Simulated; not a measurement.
## Polymorphs of Si2BiTe2

Level of theory: DFT PBE, scalar-relativistic, plane waves, PAW. Settings: cutoff 420 eV, Γ-centred meshes spaced at most about 0.3 Å⁻¹, and about 0.25 Å⁻¹ or finer for metals (2π included), Gaussian smearing. No spin polarisation.

Energies over the elements count from the elements' standard structures at the same level, with no fitted energy shifts.

All energies are static (0 K, no zero-point motion). Only the structures computed here compete, so a lower one can exist. These runs have no spin–orbit coupling, which can matter for Bi and Te. In P-3m1, I4/mmm, P6/mmm, P4/mmm at 41.7 Å³/atom, P4/mmm at 31.7 Å³/atom an odd number of electrons in the primitive cell allows no gap without spin; a larger cell or a magnetic state could open one. The reference form of Te is held partly by dispersion forces, which this level lacks.

Invented guesses were relaxed alike, and ends that match in structure were merged. ΔE counts from the first row. Coordination counts Te atoms around Bi and Si (those within 1.25 times the shortest such distance or 1.15 times the sum of covalent radii, 1.27 where that leaves under three; the shortest distance is added where it exceeds 1.18 times the sum of covalent radii). The ends were matched against large subsets of the Crystallography Open Database and the Materials Project, so a missing match doesn't prove that a structure is unreported.

| # | reached from | type and space group | atoms | Å³/atom | coordination | ΔE (meV/atom) | gap on mesh (eV) | in databases |
| --- | --- | --- | --- | --- | --- | --- | --- | --- |
| 1 | YbAl2Ge2 type (P-3m1) | P-3m1 (No. 164) | 5 | 29.2 | Si 1, Bi 6 | 0 | 0.00 | no match |
| 2 | random cell | I4/mmm (No. 139) | 5 | 30.7 | Si 4 from 3.2 Å, Bi 4 | 363 | 0.00 | no match |
| 3 | random cell | P6/mmm (No. 191) | 5 | 27.2 | Si 2, Bi 12 from 4.2 Å | 381 | 0.00 | no match |
| 4 | random cell | P4/mmm (No. 123) | 5 | 41.7 | Si 1, Bi 4 | 819 | 0.00 | no match |
| 5 | random cell | P4/mmm (No. 123) | 5 | 31.7 | Si 2, Bi 4 from 3.7 Å | 916 | 0.00 | no match |

The lowest: Space group P-3m1 (No. 164), trigonal, a = 4.076 Å, c = 10.153 Å. Si has 3 Si at 2.44 Å and 1 Te at 2.63 Å; Bi has 6 Te at 3.17 Å; Te is surrounded by 1 Si at 2.63 Å and 3 Bi at 3.17 Å. Its energy over the elements is +0.11 eV/atom. A positive value: parting into the elements would lower its energy. An observed structure of this formula, if there is one, may be missing.

```cif
data_structure
_symmetry_space_group_name_H-M 'P 1'
_symmetry_Int_Tables_number 1
_cell_length_a 4.0763
_cell_length_b 4.0763
_cell_length_c 10.1534
_cell_angle_alpha 90.000
_cell_angle_beta 90.000
_cell_angle_gamma 120.000
_cell_volume 146.11
loop_
_atom_site_label
_atom_site_type_symbol
_atom_site_fract_x
_atom_site_fract_y
_atom_site_fract_z
_atom_site_occupancy
Si1 Si 0.66667 0.33333 0.53257 1
Si2 Si 0.33333 0.66667 0.46743 1
Bi1 Bi 0.00000 0.00000 0.00000 1
Te1 Te 0.66667 0.33333 0.79129 1
Te2 Te 0.33333 0.66667 0.20872 1
```

The second: Space group I4/mmm (No. 139), tetragonal, a = 6.057 Å, c = 8.356 Å. Around Si lie 1 Si at 2.26 Å, 1 Bi at 3.05 Å and 4 Te at 3.23 Å; Bi has 4 Te at 3.03 Å and 2 Si at 3.05 Å; Te is surrounded by 2 Bi at 3.03 Å and 4 Si at 3.23 Å. The shortest distance is 2.44 Å (Si–Si) in the first and 2.26 Å (Si–Si) in the second. The first holds Si–Si nets (shortest 2.44 Å); the second holds Si–Si pairs (shortest 2.26 Å). Cells relaxed within their symmetry can be saddle points. Some candidate types were left out of the draw beforehand, so a known form may be missing.
